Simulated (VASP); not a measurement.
Runs of VASP 6.6.1 on CaF2. The structure is trigonal, space group P-3m1 (No. 164). The conventional cell has a = 3.586 Å, b = 3.586 Å, c = 4.306 Å, α = 90.00°, β = 90.00°, γ = 120.00°. Ca (site symmetry -3m) has 6 F at 2.28 Å as nearest neighbours. F (site symmetry 3m) is surrounded by 3 Ca at 2.28 Å. The cell was built by a generator and needn't be a form met in nature.

```csv
task,level,potentials or basis,cell,cutoff (eV),gap on the mesh (eV),pressure (GPa),relaxed volume (Å³/atom),largest force (eV/Å)
band structure,PBE,"VASP PAW PBE potentials, release 64 (Ca_sv, F_h)",as given,900,6.58,-,-,-
band structure,PBE,"VASP PAW PBE potentials, release 64 (Ca_sv_GW, F_GW)",as given,900,6.58,-,-,-
relaxation of cell and atoms,revPBE+dDsC,"VASP PAW PBE potentials, release 64 (Ca_sv, F)",relaxed,600,(b),0.0,(a),0.01
band structure,PBE,"VASP PAW PBE potentials, release 54 (Ca_pv, F)",as given,900,6.57,-,-,-
relaxation of cell and atoms,revPBE,"VASP PAW PBE potentials, release 64 (Ca_sv, F)",relaxed,600,6.66,-0.1,19.15,0.01
```

Alike in all rows: no spin polarisation; k mesh 9 × 9 × 6; smearing fermi-dirac 0.05 eV.

Problem. Fill in the values left out.

Solution. (a) 16.90; (b) 6.76.

Caveats: the PAW data sets were made with another functional, which shifts forces and pressure a little (some runs); an odd mesh through Γ misses points on the zone boundary, where band edges often lie (some runs); the cutoff is under 1.25 times the usual one of these potentials, so pressure, stress and relaxed cells hold a basis-set (Pulay) error (some runs); the volume moved by over 15 % at a fixed basis, so the end points are rough (some runs).

Not every run made on this cell is shown here.

Cost: 5 timed runs behind this (inputs of 3 atoms) took 6.7 to 13 min of wall time each (median 11 min), on one MPI rank of AMD EPYC 7571 or Intel Xeon 6975P-C (Granite Rapids). For example: revPBE cell relaxation, 6.7 min; PBE band structure (3 runs), 11 to 13 min each. Launch command: `mpirun -np 1 vasp_std > vasp.out`. The times give a sense of scale, and aren't a controlled comparison. The hosts were shared, so the times are rough.
